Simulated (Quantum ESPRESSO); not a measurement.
# CaO (Lime): zone-centre phonons, part 2 of 4

Aim: the zone-centre modes of CaO (Lime).

Quantum ESPRESSO 7.5; DFT LDA, scalar-relativistic, plane waves, GBRV ultrasoft pseudopotentials.

So far. Step 2 (A probe with smearing): A gap of 3.5 eV opens on this mesh, so the crystal is taken as an insulator; the start stands at -7.3 GPa. Step 4 (Self-consistent run for the response): The cell stands at -0.11 GPa, close enough for phonons.

**5. Linear response at Γ**

At q = 0 one unit cell holds all displacements; symmetry groups them into irreducible representations that are solved one by one. The response to a field gives ε∞ and the Born charges, which polar modes need.

ph.in

```
phonons
 &inputph
    prefix='x',
    outdir='./tmp',
    fildyn='g.dyn',
    tr2_ph=1.0d-18,
    epsil=.true.,
 /
0.000000000000 0.000000000000 0.000000000000
```

Run with:

```console
$ OMP_NUM_THREADS=1 mpirun -n 4 ph.x -nk 4 -in ph.in > ph.out
```

The program printed:

```text
[banners, grids, parts of the stress and lines that vanish by symmetry left out]
[banner, memory and clock lines left out]
Program PHONON v.7.5

     ./tmp/x.save/

     IMPORTANT: XC functional enforced from input :
     Exchange-correlation= PZ
                           (   1   1   0   0   0   0   0)
     Any further DFT definition will be discarded
     Please, verify this is what you really want

     G-vector sticks info

     Check: negative core charge=   -0.000002
     Reading collected, re-writing distributed wavefunctions in ./tmp/

     Number and degeneracy of irreps per q-point
       N         xq(1)         xq(2)         xq(3)   N irreps
       1   0.000000000   0.000000000   0.000000000       2
        3   3

     Calculation of q =    0.0000000   0.0000000   0.0000000

     phonons

     bravais-lattice index     =            2
     lattice parameter (alat)  =       8.9015  a.u.
     unit-cell volume          =     176.3317 (a.u.)^3
     number of atoms/cell      =            2
     number of atomic types    =            2
     kinetic-energy cut-off    =      55.0000  Ry
     charge density cut-off    =     440.0000  Ry
     convergence threshold     =      1.0E-18
     beta                      =       0.7000
     number of iterations used =            4
     Exchange-correlation= PZ
                           (   1   1   0   0   0   0   0)

     celldm(1)=    8.90150  celldm(2)=    0.00000  celldm(3)=    0.00000
     celldm(4)=    0.00000  celldm(5)=    0.00000  celldm(6)=    0.00000

     crystal axes: (cart. coord. in units of alat)
               a(1) = ( -0.5000  0.0000  0.5000 )
               a(2) = (  0.0000  0.5000  0.5000 )
               a(3) = ( -0.5000  0.5000  0.0000 )

     reciprocal axes: (cart. coord. in units 2 pi/alat)
               b(1) = ( -1.0000 -1.0000  1.0000 )
               b(2) = (  1.0000  1.0000  1.0000 )
               b(3) = ( -1.0000  1.0000 -1.0000 )

     Atoms inside the unit cell:

     Cartesian axes

     site n.  atom      mass           positions (alat units)
        1  Ca     40.0780   tau(    1) = (    0.00000    0.00000    0.00000  )
        2  O      15.9990   tau(    2) = (   -0.50000    0.50000    0.50000  )

     Computing dynamical matrix for
                    q = (   0.0000000   0.0000000   0.0000000 )

     49 Sym.Ops. (with q -> -q+G )

     G cutoff =  883.1202  (  27389 G-vectors)     FFT grid: ( 45, 45, 45)
     G cutoff =  441.5601  (   9721 G-vectors)  smooth grid: ( 30, 30, 30)
     number of k points=    29
                       cart. coord. in units 2pi/alat
        k(    1) = (   0.0000000   0.0000000   0.0000000), wk =   0.0039062
        k(    2) = (  -0.1250000   0.1250000  -0.1250000), wk =   0.0312500
        k(    3) = (  -0.2500000   0.2500000  -0.2500000), wk =   0.0312500
        [... further k-points left out ...]

     PseudoPot. # 1 for Ca read from file:
     ./pseudo/Ca.upf
     Pseudo is Ultrasoft + core correction, Zval = 10.0
     Using radial grid of  845 points,  6 beta functions with:
                l(1) =   0
                l(2) =   0
                l(3) =   1
                l(4) =   1
                l(5) =   2
                l(6) =   2
     Q(r) pseudized with  8 coefficients,  rinner =    1.500   1.500   1.500
                                                       1.500   1.500

     PseudoPot. # 2 for O  read from file:
     ./pseudo/O.upf
     Pseudo is Ultrasoft + core correction, Zval =  6.0
     Using radial grid of  737 points,  5 beta functions with:
                l(1) =   0
                l(2) =   0
                l(3) =   1
                l(4) =   1
                l(5) =   2
     Q(r) pseudized with  8 coefficients,  rinner =    0.900   0.900   0.900
                                                       0.900   0.900

     Mode symmetry, O_h (m-3m)  point group:

     Electric field:
     Dielectric constant
     Born effective charges as d Force / d E

     Atomic displacements:
     There are    2 irreducible representations

     Representation     1      3 modes -  To be done

     Representation     2      3 modes -  To be done

     Alpha used in Ewald sum =   2.8000

     Electric Fields Calculation

      iter #   1   av.it.:   5.6
      thresh= 1.000E-02 alpha_mix =  0.700 |ddv_scf|^2 =  1.197E-08

      iter #   2   av.it.:  11.0
      thresh= 1.094E-05 alpha_mix =  0.700 |ddv_scf|^2 =  8.942E-10

      iter #   3   av.it.:  10.8
      thresh= 2.990E-06 alpha_mix =  0.700 |ddv_scf|^2 =  3.153E-11

      iter #   4   av.it.:  10.7
      thresh= 5.615E-07 alpha_mix =  0.700 |ddv_scf|^2 =  7.694E-13

      iter #   5   av.it.:  10.5
      thresh= 8.772E-08 alpha_mix =  0.700 |ddv_scf|^2 =  1.296E-14

      iter #   6   av.it.:  10.4
      thresh= 1.139E-08 alpha_mix =  0.700 |ddv_scf|^2 =  5.773E-17

      iter #   7   av.it.:  10.4
      thresh= 7.598E-10 alpha_mix =  0.700 |ddv_scf|^2 =  2.234E-18

      iter #   8   av.it.:  10.7
      thresh= 1.495E-10 alpha_mix =  0.700 |ddv_scf|^2 =  1.715E-21

     End of electric fields calculation

          Dielectric constant in cartesian axis

          (       3.876141806       0.000000000       0.000000000 )
          (       0.000000000       3.876141806       0.000000000 )
          (       0.000000000       0.000000000       3.876141806 )

          Effective charges (d Force / dE) in cartesian axis without acoustic sum rule applied (asr)

           atom    1  Ca    Mean Z*:        2.37576
      Ex  (        2.37576       -0.00000       -0.00000 )
      Ey  (       -0.00000        2.37576        0.00000 )
      Ez  (       -0.00000        0.00000        2.37576 )
           atom    2  O     Mean Z*:       -2.37445
      Ex  (       -2.37445       -0.00000       -0.00000 )
      Ey  (       -0.00000       -2.37445        0.00000 )
      Ez  (       -0.00000       -0.00000       -2.37445 )

          Effective charges Sum: Mean:        0.00131
              0.00131       -0.00000       -0.00000
             -0.00000        0.00131        0.00000
             -0.00000        0.00000        0.00131

          Effective charges (d Force / dE) in cartesian axis with asr applied:
           atom    1  Ca    Mean Z*:        2.37510
      E*x (        2.37510       -0.00000       -0.00000 )
      E*y (       -0.00000        2.37510        0.00000 )
      E*z (       -0.00000        0.00000        2.37510 )
           atom    2  O     Mean Z*:       -2.37510
      E*x (       -2.37510        0.00000        0.00000 )
      E*y (        0.00000       -2.37510       -0.00000 )
      E*z (        0.00000       -0.00000       -2.37510 )

     Representation #   1 modes #   1   2   3

     Self-consistent Calculation

      iter #   1   av.it.:   5.9
      thresh= 1.000E-02 alpha_mix =  0.700 |ddv_scf|^2 =  5.434E-07

      iter #   2   av.it.:  10.8
      thresh= 7.372E-05 alpha_mix =  0.700 |ddv_scf|^2 =  8.530E-09

      iter #   3   av.it.:  11.2
      thresh= 9.236E-06 alpha_mix =  0.700 |ddv_scf|^2 =  2.613E-10

      iter #   4   av.it.:  11.1
      thresh= 1.616E-06 alpha_mix =  0.700 |ddv_scf|^2 =  8.069E-13

      iter #   5   av.it.:  11.2
      thresh= 8.982E-08 alpha_mix =  0.700 |ddv_scf|^2 =  2.718E-15

      iter #   6   av.it.:  10.9
      thresh= 5.213E-09 alpha_mix =  0.700 |ddv_scf|^2 =  5.776E-17

      iter #   7   av.it.:  11.3
      thresh= 7.600E-10 alpha_mix =  0.700 |ddv_scf|^2 =  2.394E-19

     End of self-consistent calculation

     Convergence has been achieved

     Representation #   2 modes #   4   5   6

     Self-consistent Calculation

      iter #   1   av.it.:   6.7
      thresh= 1.000E-02 alpha_mix =  0.700 |ddv_scf|^2 =  9.811E-07

      iter #   2   av.it.:  11.0
      thresh= 9.905E-05 alpha_mix =  0.700 |ddv_scf|^2 =  9.454E-08

      iter #   3   av.it.:  11.1
      thresh= 3.075E-05 alpha_mix =  0.700 |ddv_scf|^2 =  5.279E-10

      iter #   4   av.it.:  10.7
      thresh= 2.298E-06 alpha_mix =  0.700 |ddv_scf|^2 =  4.320E-13

      iter #   5   av.it.:  11.1
      thresh= 6.573E-08 alpha_mix =  0.700 |ddv_scf|^2 =  9.278E-15

      iter #   6   av.it.:  11.0
      thresh= 9.632E-09 alpha_mix =  0.700 |ddv_scf|^2 =  7.557E-17

      iter #   7   av.it.:  11.3
      thresh= 8.693E-10 alpha_mix =  0.700 |ddv_scf|^2 =  1.255E-18

      iter #   8   av.it.:  11.1
      thresh= 1.120E-10 alpha_mix =  0.700 |ddv_scf|^2 =  8.796E-21

     End of self-consistent calculation

     Convergence has been achieved

     Number of q in the star =    1
     List of q in the star:
          1   0.000000000   0.000000000   0.000000000

          Dielectric constant in cartesian axis

          (       3.876141806       0.000000000       0.000000000 )
          (       0.000000000       3.876141806       0.000000000 )
          (       0.000000000       0.000000000       3.876141806 )

          Effective charges (d Force / dE) in cartesian axis without acoustic sum rule applied (asr)

           atom    1  Ca    Mean Z*:        2.37576
      Ex  (        2.37576       -0.00000       -0.00000 )
      Ey  (       -0.00000        2.37576        0.00000 )
      Ez  (       -0.00000        0.00000        2.37576 )
           atom    2  O     Mean Z*:       -2.37445
      Ex  (       -2.37445       -0.00000       -0.00000 )
      Ey  (       -0.00000       -2.37445        0.00000 )
      Ez  (       -0.00000       -0.00000       -2.37445 )

          Effective charges Sum: Mean:        0.00131
              0.00131       -0.00000       -0.00000
             -0.00000        0.00131        0.00000
             -0.00000        0.00000        0.00131

          Effective charges (d Force / dE) in cartesian axis with asr applied:
           atom    1  Ca    Mean Z*:        2.37510
      E*x (        2.37510       -0.00000       -0.00000 )
      E*y (       -0.00000        2.37510        0.00000 )
      E*z (       -0.00000        0.00000        2.37510 )
           atom    2  O     Mean Z*:       -2.37510
      E*x (       -2.37510        0.00000        0.00000 )
      E*y (        0.00000       -2.37510       -0.00000 )
      E*z (        0.00000       -0.00000       -2.37510 )

     Diagonalizing the dynamical matrix

     q = (    0.000000000   0.000000000   0.000000000 )

 **************************************************************************
     freq (    1) =      -0.327810 [THz] =     -10.934571 [cm-1]
     freq (    2) =      -0.327810 [THz] =     -10.934571 [cm-1]
     freq (    3) =      -0.327810 [THz] =     -10.934571 [cm-1]
     freq (    4) =       8.734176 [THz] =     291.340760 [cm-1]
     freq (    5) =       8.734176 [THz] =     291.340760 [cm-1]
     freq (    6) =       8.734176 [THz] =     291.340760 [cm-1]
 **************************************************************************

     Mode symmetry, O_h (m-3m)  point group:

     freq (   1-   3) =        -10.9  [cm-1]   --> T_1u G_15  G_4- I
     freq (   4-   6) =        291.3  [cm-1]   --> T_1u G_15  G_4- I
```

The job ended after 42 s (4 MPI ranks of Arm Neoverse V2, shared host; 2.8 min of CPU time).

Read from the output:

* miss of the charge sum rule: 0.001310 e
* largest acoustic frequency at the zone centre before the sum rule: -10.93 cm⁻¹
* highest optical zone-centre mode (no LO-TO term): 291.3 cm⁻¹
* lowest optical zone-centre mode: 291.3 cm⁻¹
* mean high-frequency dielectric constant: 3.876
* largest Born charge in size (third of the trace): 2.376 e

Born charge (rows field, columns displacement), before the sum rule (e), principal values of the symmetric part by kind of site:

```csv
atom,atoms with these values,low,middle,high,mean
Ca1,1,2.38,2.38,2.38,2.38
O2,1,-2.37,-2.37,-2.37,-2.37
```

In full for Ca1:

```
2.38 0.00 0.00
0.00 2.38 0.00
0.00 0.00 2.38
```

High-frequency dielectric tensor:

```
3.88 0.00 0.00
0.00 3.88 0.00
0.00 0.00 3.88
```

The acoustic modes at Γ come out as far as 10.9 cm⁻¹ from zero, where they should vanish, a sizeable error of basis and grid; the Born charges miss their sum rule by 0.0013 e, which is good.

**6. Zone-centre analysis**

A rigid shift of the crystal must cost nothing, but grids and finite bases break this; the acoustic sum rule is imposed before the matrix is diagonalised again. With Born charges the intensities follow, and the static dielectric tensor.

dynmat.in

```
 &input
    fildyn='g.dyn',
    asr='simple',
    fileig='dynmat.eig',
    lperm=.true.,
 /
```

Run with:

```console
$ dynmat.x -in dynmat.in > dynmat.out
```

The program printed:

```text
[banner, memory and clock lines left out]
Program DYNMAT v.7.5

     Reading Dynamical Matrix from file g.dyn
     ...Force constants read
     ...epsilon and Z* read
     A direction for q was not specified:TO-LO splitting will be absent

     Polarizability (A^3 units)
     multiply by 0.510539 for Clausius-Mossotti correction
         5.980454    0.000000    0.000000
         0.000000    5.980454    0.000000
         0.000000    0.000000    5.980454

     IR activities are in (D/A)^2/amu units

# mode   [cm-1]    [THz]      IR
    1      0.00    0.0000    0.0000
    2      0.00    0.0000    0.0000
    3      0.00    0.0000    0.0000
    4    291.56    8.7408   11.3820
    5    291.56    8.7408   11.3820
    6    291.56    8.7408   11.3820

Electronic dielectric permittivity tensor (relative, adimensional)
         3.876142    0.000000    0.000000
         0.000000    3.876142    0.000000
         0.000000    0.000000    3.876142

 ... with zone-center polar mode contributions
        14.805036    0.000000    0.000000
         0.000000   14.805036    0.000000
         0.000000    0.000000   14.805036
```

Wall time 0.45 s (1 thread).

Read from the output:

```
highest optical zone-centre mode (no LO-TO term) : 291.6 cm⁻¹
lowest optical zone-centre mode                  : 291.6 cm⁻¹
mean static dielectric constant                  : 14.80
```

Unit eigenvectors of the mass-weighted matrix after the sum rule; no LO-TO term. The modes at Γ (shares of kinetic energy by element, %):

```csv
mode,frequency (cm⁻¹),symmetry,Ca %,O %
1,0.0,acoustic,71,29
2,0.0,acoustic,71,29
3,0.0,acoustic,71,29
4,291.6,T1u,29,71
5,291.6,T1u,29,71
6,291.6,T1u,29,71
```

Displacements in mode 5 (291.6 cm⁻¹), the largest set to 1:
```
Ca1  0.00  0.00 -0.40
O2   0.00  0.00  1.00
```

Degenerate modes summed, no LO-TO term. Lines of the infrared spectrum (strongest = 100):

| position (cm⁻¹) | lines merged | label | IR intensity, relative |
| --- | --- | --- | --- |
| 292 | 3 | T1u | 100 |

Static dielectric tensor (ions relaxed, fixed cell):

```
14.80  0.00  0.00
 0.00 14.80  0.00
 0.00  0.00 14.80
```

The rule moves no optical mode by more than 0.3 cm⁻¹.

**7. Modes along a direction of q (1 0 0)**

A longitudinal polar mode sets up a macroscopic field that stiffens it; the term hangs on the direction from which q goes to zero.

dynmat.in

```
 &input
    fildyn='g.dyn',
    asr='simple',
    fileig='dynmat.eig',
    q(1)=1.0,
    q(2)=0.0,
    q(3)=0.0,
 /
```

Run with:

```console
$ dynmat.x -in dynmat.in > dynmat.out
```

The program printed:

```text
[banner, memory and clock lines left out]
Program DYNMAT v.7.5

     Reading Dynamical Matrix from file g.dyn
     ...Force constants read
     ...epsilon and Z* read

     Polarizability (A^3 units)
     multiply by 0.510539 for Clausius-Mossotti correction
         5.980454    0.000000    0.000000
         0.000000    5.980454    0.000000
         0.000000    0.000000    5.980454

     IR activities are in (D/A)^2/amu units

# mode   [cm-1]    [THz]      IR
    1      0.00    0.0000    0.0000
    2      0.00    0.0000    0.0000
    3      0.00    0.0000    0.0000
    4    291.56    8.7408   11.3820
    5    291.56    8.7408   11.3820
    6    569.82   17.0827   11.3820
```

Elapsed: 0.45 s, on 1 thread.

This step gave:

```
highest mode moved by the LO-TO term : 569.8 cm⁻¹
```

Zone-centre frequencies as printed; negative means imaginary. Modes:

```
mode  frequency (cm⁻¹)
   1                 0
   2                 0
   3                 0
   4             291.6
   5             291.6
   6             569.8
```

The field moves one mode, from 292 to 570 cm⁻¹; the others stay.

**8. Ground state, volume × 0.94**

Bonds stiffen under compression, so frequencies follow the volume; the atoms are not relaxed anew.

scf.in

```
 &control
    calculation='scf',
    prefix='x',
    outdir='./tmp',
    pseudo_dir='./pseudo',
    tprnfor=.true.,
    tstress=.true.,
 /
 &system
    ibrav=2,
    celldm(1)=8.71979051,
    nat=2,
    ntyp=2,
    ecutwfc=55.0,
    ecutrho=440.0,
    occupations='fixed',
    nbnd=10,
 /
 &electrons
    conv_thr=1.0d-12,
    mixing_beta=0.7,
    electron_maxstep=100,
 /
ATOMIC_SPECIES
 Ca     40.0780  Ca.upf
 O      15.9990  O.upf
ATOMIC_POSITIONS crystal
 Ca     0.000000000   0.000000000   0.000000000
 O      0.500000000   0.500000000   0.500000000
K_POINTS automatic
 8 8 8 0 0 0
```

Run with:

```console
$ OMP_NUM_THREADS=1 mpirun -n 4 pw.x -nk 4 -in scf.in > scf.out
```

The program printed:

```text
[banners, grids, parts of the stress and lines that vanish by symmetry left out]
[banner, memory and clock lines left out]
Program PWSCF v.7.5

[...]
kinetic-energy cutoff     =      55.0000  Ry
     charge density cutoff     =     440.0000  Ry
     scf convergence threshold =      1.0E-12
[...]
Exchange-correlation= SLA  PZ   NOGX NOGC
                           (   1   1   0   0   0   0   0)
[...]
48 Sym. Ops., with inversion, found
[...]
number of k points=    29
[...]
End of self-consistent calculation
[...]
highest occupied, lowest unoccupied level (ev):     8.8303   12.2272
!    total energy              =    -107.50992524 Ry
[...]
convergence has been achieved in  13 iterations
[...]
atom    1 type  1   force =     0.00000000    0.00000000    0.00000000
     atom    2 type  2   force =    -0.00000000   -0.00000000    0.00000000
     Total force =     0.000000     Total SCF correction =     0.000000
[...]
total   stress  (Ry/bohr**3)                   (kbar)     P=       90.36
[...]
XML data file, charge density, pseudopotentials, collected wavefunctions
```

The job ended after 3.3 s (4 MPI ranks; 13 s of CPU time).

This step gave:

```yaml
volume_per_atom: 12.28 Å³
pressure: 9.036 GPa
gap_on_the_k_mesh: 3.397 eV
```

(Part 2 of 4 ends here.)

[Host names and launcher messages were left out of these logs when they were recorded.]

[Logs are printed without paths, hosts, clocks, repeated set-up lines and the standing remarks that a program may print on its own settings, such as how far it seeks lower states.]

[Hosts, paths, dates, database ids (printed as entryN), source tags and the programs' standing remarks are cut or masked in the printed files.]
